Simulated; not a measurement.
Density of states of a LiMoF2 cell (elements on a rock salt lattice, relaxed), per eV and atom, broadened by Gaussian smearing of width 0.1 eV and averaged over bins of 0.4 eV, from 8 eV under the Fermi level at most up to where the solved bands end.

All numbers below come from DFT PBE, scalar-relativistic, plane waves, PAW.

Plane waves to 420 eV, a k mesh through Γ of 7×7×6 on the computed 16-atom cell and Gaussian smearing (0.10 eV); no spin polarisation.

```
CELL_PARAMETERS angstrom
-3.29136 4.70373 -0.11735
-3.39595 -0.22194 5.56018
0.07956 4.66595 5.41781
ATOMIC_POSITIONS crystal
Li 0.03612 0.96164 0.00538
Li 0.57277 0.96637 0.99616
Li 0.07232 0.41982 0.49920
Li 0.52508 0.51023 0.46898
F 0.39766 0.90082 0.89032
F 0.01787 0.02551 0.70691
F 0.67758 0.32050 0.71428
F 0.90346 0.60577 0.21273
F 0.15483 0.32325 0.78282
F 0.25470 0.74387 0.33455
F 0.47625 0.37888 0.29252
F 0.66869 0.02091 0.17457
Mo 0.08703 0.41371 0.03594
Mo 0.02543 0.97365 0.45048
Mo 0.52262 0.49468 0.90638
Mo 0.59860 0.94985 0.52445
```

```
E − E_F (eV) total F 2p Mo 4d Mo 5s Li 2s
       -7.85  0.973  0.847  0.082  0.016  0.014
       -7.45  0.958  0.853  0.068  0.009  0.014
       -7.05  0.943  0.841  0.067  0.012  0.009
       -6.65  1.009  0.905  0.069  0.012  0.006
       -6.25  1.028  0.941  0.060  0.007  0.004
       -5.85  1.009  0.939  0.051  0.005  0.003
       -5.45  1.107  1.052  0.040  0.003  0.002
       -5.05  0.171  0.164  0.005  0.000  0.000
       -4.65  0.000  0.000  0.000  0.000  0.000
       -4.25  0.000  0.000  0.000  0.000  0.000
       -3.85  0.004  0.000  0.004  0.000  0.000
       -3.45  0.172  0.012  0.155  0.003  0.000
       -3.05  0.137  0.010  0.112  0.011  0.001
       -2.65  0.186  0.015  0.128  0.035  0.002
       -2.25  0.374  0.018  0.313  0.033  0.002
       -1.85  0.369  0.030  0.308  0.022  0.001
       -1.45  0.657  0.068  0.542  0.028  0.003
       -1.05  0.630  0.063  0.513  0.034  0.004
       -0.65  0.276  0.020  0.229  0.018  0.002
       -0.25  0.317  0.033  0.263  0.011  0.002
        0.15  0.052  0.004  0.039  0.007  0.000
        0.55  0.073  0.004  0.055  0.010  0.001
        0.95  0.098  0.004  0.076  0.011  0.001
        1.35  0.299  0.022  0.210  0.038  0.007
        1.75  0.437  0.032  0.330  0.043  0.008
```

The columns after the total are the largest Löwdin projections on the valence shells of the potentials, so they needn't add up, and the weight of a shell that a potential lacks goes to other orbitals. The cell has a gap on the mesh of 0.11 eV.

The relaxation stopped before its thresholds.

An odd mesh misses points on the zone edge, so a gap read on it can be too wide.

Cost: 2 runs of about 21 core-minutes in all (earlier runs that led there not counted), on Arm Neoverse V2 (shared hosts).